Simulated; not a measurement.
Ge5S: competing structures

The calculation used an electronic-structure code, DFT PBE, scalar-relativistic, plane waves, PAW. Settings: cutoff 420 eV, Γ-centred meshes spaced at most about 0.3 Å⁻¹, and about 0.25 Å⁻¹ or finer for metals (2π included), Gaussian smearing. No spin polarisation.

The zero of energy is the elements' standard structures at the same level; no fitted shifts are applied.

All energies are static (0 K, no zero-point motion). Larger cells and other orderings weren't all tried, so the list isn't exhaustive. The reference form of S is held partly by dispersion forces, which this level lacks.

Invented guesses were relaxed alike, and ends that match in structure were merged. ΔE counts from the first row. Coordination counts Ge atoms around S (those within 1.25 times the shortest such distance or 1.15 times the sum of covalent radii, 1.27 where that leaves under three; a plus sign parts nearer from farther groups; the shortest distance is added where it exceeds 1.18 times the sum of covalent radii). The ends were matched against large subsets of the Crystallography Open Database and the Materials Project, so a missing match doesn't prove that a structure is unreported.

```tsv
#	reached from	type and space group	atoms	Å³/atom	coordination	ΔE (meV/atom)	gap on mesh (eV)	in databases
1	MgHg5 type (P-6m2)	P-6m2 (No. 187)	6	20.7	S 6 from 2.8 Å	0	0.00	no match
2	random cell	I4/mmm (No. 139)	6	21.6	S 8 from 2.8 Å	44	0.00	no match
3	NdNi5 type (P6/mmm)	P6/mmm (No. 191)	6	20.6	S 6+12 from 3.0 Å	199	0.00	no match
4	Be5Au type (F-43m)	F-43m (No. 216)	6	19.9	S 16 from 3.2 Å	220	0.00	no match
5	random cell	P4/mmm (No. 123)	6	25.9	S 16 from 4.3 Å	431	0.00	no match
```

The lowest: Space group P-6m2 (No. 187), hexagonal, a = 3.769 Å, c = 10.076 Å. Ge on a site of symmetry 3m has 6 Ge at 2.67–2.81 Å and 1 Ge at 3.09 Å; Ge on a site of symmetry -6m2 is surrounded by 6 Ge at 2.67 Å; Ge on a second site of symmetry 3m is surrounded by 3 S at 2.77 Å and 3 Ge at 2.81 Å; S is surrounded by 6 Ge at 2.77 Å. Its energy over the elements is +0.25 eV/atom. It can't be a ground state, since the elements alone are lower. An observed structure of this formula, if there is one, may be missing.

```
CELL_PARAMETERS angstrom
3.76894 0.00000 0.00000
-1.88447 3.26399 0.00000
0.00000 0.00000 10.07595
ATOMIC_POSITIONS crystal
Ge 0.66667 0.33333 0.84675
Ge 0.00000 0.00000 0.00000
Ge 0.66667 0.33333 0.15325
Ge 0.00000 0.00000 0.32993
Ge 0.00000 0.00000 0.67007
S 0.66667 0.33333 0.50000
```

The second: Space group I4/mmm (No. 139), tetragonal, a = 5.762 Å, c = 7.793 Å. Ge on a site of symmetry 2/m has 2 S at 2.82 Å and 6 Ge at 2.82–2.88 Å; around Ge on a site of symmetry 4/mmm lie 8 Ge at 2.82 Å; S is surrounded by 8 Ge at 2.82 Å. Counting Ge atoms around S, the first has S 6 from 2.8 Å and the second has S 8 from 2.8 Å. Cells relaxed within their symmetry can be saddle points.

```cif
data_structure
_symmetry_space_group_name_H-M 'I4/mmm'
_symmetry_Int_Tables_number 139
_cell_length_a 5.7618
_cell_length_b 5.7618
_cell_length_c 7.7932
_cell_angle_alpha 90.000
_cell_angle_beta 90.000
_cell_angle_gamma 90.000
_cell_volume 258.72
loop_
_atom_site_label
_atom_site_type_symbol
_atom_site_symmetry_multiplicity
_atom_site_Wyckoff_symbol
_atom_site_fract_x
_atom_site_fract_y
_atom_site_fract_z
_atom_site_occupancy
Ge1 Ge 8 f 0.25000 0.25000 0.25000 1
Ge2 Ge 2 a 0.00000 0.00000 0.00000 1
S1 S 2 b 0.00000 0.00000 0.50000 1
```

Some candidate types were left out of the draw beforehand, so a known form may be missing.
